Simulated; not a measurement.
## Structures of TeRh$_{3}$: which is lowest?

Plane-wave DFT with scalar-relativistic PAW potentials, cutoff 420 eV, Γ-centred meshes chosen by cell and gap, Gaussian smearing with energies taken to zero width. Every cell was relaxed (cell and atoms) in a run of its own, within the symmetry of its start. Functional: PBE.

Relaxed structures (starts from databases or built by putting these elements on another compound's sites):
A. Fm-3m, 4 atoms in the computed cell, a = 6.345 Å; sites (symmetry × multiplicity) Te m-3m × 4, Rh -43m × 8 + m-3m × 4; start: built
B. Pm-3m, 4 atoms in the computed cell, a = 3.973 Å; sites (symmetry × multiplicity) Te m-3m × 1, Rh 4/mm.m × 3; start: built

**Question.** Rank them by energy. Could pressure change the order?

**Answer.**
```tsv
structure	group	E − E(lowest) (meV/atom)	V (Å³/atom)	gap on mesh (eV)
B	Pm-3m	0.0	15.67	0.00
A	Fm-3m	159	15.97	0.00
```

B is lowest, 159 meV/atom under A. The lowest is also the densest of these, so pressure wouldn't bring one of the others in at first order. Other structures may lie lower than all of these, and vibrations aren't counted.

Spin-orbit coupling is left out, which matters for the bands of heavy elements.

Time and hardware: of two timed runs behind this (PBE cell relaxation; inputs of 4 atoms), the shorter took 18 s of wall time and the longer 26 s, on one thread of Intel Xeon 6975P-C (Granite Rapids). The hosts were shared, so the times are rough. The program was a development build.
